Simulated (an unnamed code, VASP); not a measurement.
# SiC: VASP beside the unnamed code

Contents of INCAR:

```
SYSTEM = SiC
ALGO = Normal ; DIPOL = 0.5 0.5 0.356
EDIFF = 1E-7 ; ENCUT = 520
GGA = PE ; IDIPOL = 3
ISIF = 2 ; ISMEAR = 0
IVDW = 12 ; LASPH = .TRUE.
LCHARG = .FALSE. ; LDIPOL = .TRUE.
LREAL = .FALSE. ; LWAVE = .FALSE.
NBANDS = 16 ; NELM = 100
PREC = Accurate ; SIGMA = 0.05
```

File KPOINTS:

```
k-points
0
G
  9 9 1
  0 0 0
```

POSCAR

```
SiC
1.0
    3.0912139046      0.0000000000      0.0000000000
   -1.5456069523      2.6770697699      0.0000000000
    0.0000000000      0.0000000000     17.5000000000
C Si
2 2
Direct
    0.3333333333      0.6666666667      0.2571428571
    0.3333333333      0.8333333333      0.4548571429
    0.6666666667      0.3333333333      0.2571428571
    0.0000000000      1.1666666667      0.4548571429
```

Input for the unnamed code:

```yaml
crystal:
  lattice:
    - [3.0912139046, 0.0, 0.0]
    - [-1.5456069523, 2.6770697699, 0.0]
    - [0.0, 0.0, 17.5]
  atoms:
    - { symbol: C, position: [0.3333333333, 0.6666666667, 0.2571428571] }
    - { symbol: Si, position: [0.6666666667, 0.3333333333, 0.2571428571] }
    - { symbol: C, position: [0.3333333333, 0.8333333333, 0.4548571429] }
    - { symbol: Si, position: [0.0, 1.1666666667, 0.4548571429] }
basis:
  ecutwfc: 420
kpoints:
  mp_grid: { grid: [9, 9, 1] }
hamiltonian:
  xc: pbe
  dispersion: d3bj
scf:
  occupations: { method: gaussian, width: 0.05 }
output:
  forces: true
  eigenvalues: true
efield:
  axis: 3
  dipole_correction: true
  ramp_width: 0.04
```

Alike in both runs: task single point; functional PBE; dispersion D3(BJ); k mesh 9 × 9 × 1; occupations gaussian, width 0.05 eV; no spin polarisation.

|  | VASP | unnamed code |
| --- | --- | --- |
| version | VASP 6.6.1 | unnamed code |
| potentials or method | VASP PAW PBE potentials, release 64 (C, Si) | scalar-relativistic, plane waves, PAW |
| plane-wave cutoff (eV) | 520 | 420 |
| valence electrons in the cell | 16 | 16 |

VASP gave:

| Quantity | Value |
| --- | --- |
| gap on the k mesh at the Fermi level (eV) | 1.39 |
| least direct gap on the mesh (eV) | 1.75 |
| rms of the force components (eV/Å) | 0.086 |

**Question.** Estimate the unnamed code's values.

**Answer.** gap on the k mesh at the Fermi level (eV): 1.40; least direct gap on the mesh (eV): 1.76; rms of the force components (eV/Å): 0.086.

The functional is the same, so the differences come from potentials, cutoffs and numerics.

Cost of the runs:

|  | VASP | unnamed code |
| --- | --- | --- |
| wall time | not given | 8.2 s |
| run on | 1 core | 1 thread |
| processor | Intel Xeon Platinum 8488C (Sapphire Rapids) | Arm Neoverse V2 |
| launch command | `mpirun -np 1 vasp_std > vasp.out` | `dft run input.yaml --threads 1 --pin off --max-ram 3072MiB --backend cpu --events-out ev --progress --plain --runs-dir out` |

Each run was timed once on a shared host, so it is rough. A run may also have computed things that aren't shown. The unnamed code was a development build.
